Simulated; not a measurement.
**Be2B: rattling a relaxed structure**

It was reached by relaxing an invented guess, and it needn't be the stable form of this composition.

Computed with DFT PBE, scalar-relativistic, plane waves, PAW. Plane waves to 420 eV, a k mesh through Γ of 22×22×22 on the computed 3-atom cell and Gaussian smearing (0.10 eV); no spin polarisation.

The cell below (3 atoms, space group Immm (No. 71)) is relaxed within its symmetry.

```xyz
3
Lattice="-1.3006 1.6791 2.6102 1.3006 -1.6791 2.6102 1.3006 1.6791 -2.6102" Properties=species:S:1:pos:R:3 pbc="T T T"
Be    1.3006    0.0000    1.5307
Be    0.0000    1.6791    1.0796
B     0.0000    0.0000    0.0000
```

For the test a repeat of it with 6 atoms (edges 2.60, 3.37, 5.82 Å) was strained at random (σ = 1.5 % a component), the atoms were moved at random (σ = 0.10 Å), and all was relaxed again on a coarse 10×10×10 mesh (in the run’s order of axes) with 0.20 eV smearing, with no symmetry imposed.

The cell is a metal run without spin; a magnetic state may lie lower.

Task: Does it come back?

Result: It returns, within 1 meV/atom of the unmoved cell on that mesh and with the same symmetry when read at 0.1 Å. So it is stable against the distortions that fit this cell and that this random move excites. Modes that don't fit the cell aren't tested.

Wall time of the runs, where recorded: PBE single point (6 atoms), 2.7 s; PBE cell relaxation (2 runs, 3 to 6 atoms), 42 to 76 s each. They ran on one thread of AMD EPYC 9R45 (Zen 5). Launch command: `dft run input.yaml --threads 1 --pin off --max-ram 2560MiB --backend cpu --events-out ev --progress --plain --runs-dir out`. This isn't a like-for-like benchmark. The hosts were shared, and the program was a development build.
